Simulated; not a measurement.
## YX (rocksalt): trends with X

Level of theory: DFT, PBE, scalar-relativistic, spin polarisation where moments were expected; plane waves to 420 eV with PAW datasets, Gaussian smearing of 0.05 eV.

Each member was relaxed to zero pressure in space group Fm-3m; constants are those of the conventional cell. Not every member need form in this structure.

```tsv
X	a (Å)	V (Å³/atom)	shortest unlike bond (Å)	gap (eV)	B0 (GPa)	E_f (eV/atom)
N	4.906	14.76	2.45	0.21	159	-1.70
As	5.826	24.72	2.91	semimetal (overlap 0.9)	76	-1.57
Se	?	?	?	?	?	?
Sb	?	?	?	?	?	?
Te	6.167	29.32	3.08	metal	62	-1.32
```

Q: Estimate the row for X = Sb.

A: a (Å) 6.205, V (Å³/atom) 29.86, shortest unlike bond (Å) 3.10, gap (eV) semimetal (overlap 1.1), B0 (GPa) 60, E_f (eV/atom) -1.18.

Q: Estimate the row for X = Se.

A: a (Å) 5.770, V (Å³/atom) 24.01, shortest unlike bond (Å) 2.88, gap (eV) metal, B0 (GPa) 78, E_f (eV/atom) -1.78.

The volume runs from 14.76 Å³/atom (N) to 29.86 Å³/atom (Sb). A gap of 0.1 eV or more opens for X = N; the bands overlap or come within 0.1 eV for As, Sb; the others are metals.

Down the group N–As–Sb the volume grows by 102 % as the atoms gain shells; the longer bonds are softer (B0 from 159 GPa for N to 60 GPa for Sb); E_f weakens from -1.70 (N) to -1.18 eV/atom (Sb) along with the longer bonds and the falling electronegativity of the changed element (N 3.04, As 2.18, Sb 2.05 on Pauling's scale).

For N, As, Sb the 3 valence electrons of Y just fill the anion's shell; these members are gapped or semimetallic, while Se, Te leave the count unbalanced, with a metal as the result.

Spin–orbit coupling is left out, which matters for the heaviest elements here. Semimetal marks a closed-shell electron count whose filled and empty bands touch or overlap (in eV, over the k-mesh); semilocal functionals overstate such overlaps, so the smaller ones may in fact be gaps. The gaps are differences of one-electron levels. Semilocal functionals put them too low, often by a third to a half, so a small gap or a slight overlap here can be a sizeable gap in the solid. E_f is the formation energy from the elements run alike, at 0 K, without zero-point energy or any correction for the binding of gas molecules or dispersion between the molecules, chains or layers of the solid elements; it is good to about 0.01 eV/atom as a calculation.

All runs used the PAW datasets of the set soft_2.

Time and hardware: 40 of the runs behind this (PBE single point; inputs of 2 atoms) took 0.92 to 14 s of wall time each (median 1.3 s), on 2 threads of various Arm Neoverse and Intel Xeon processors. Launch command: `dft run input.yaml --threads 2 --pin off --max-ram 2662MiB --backend cpu --events-out ev --progress --plain --runs-dir out`. The hosts were shared, so the times are rough. The program was a development build.
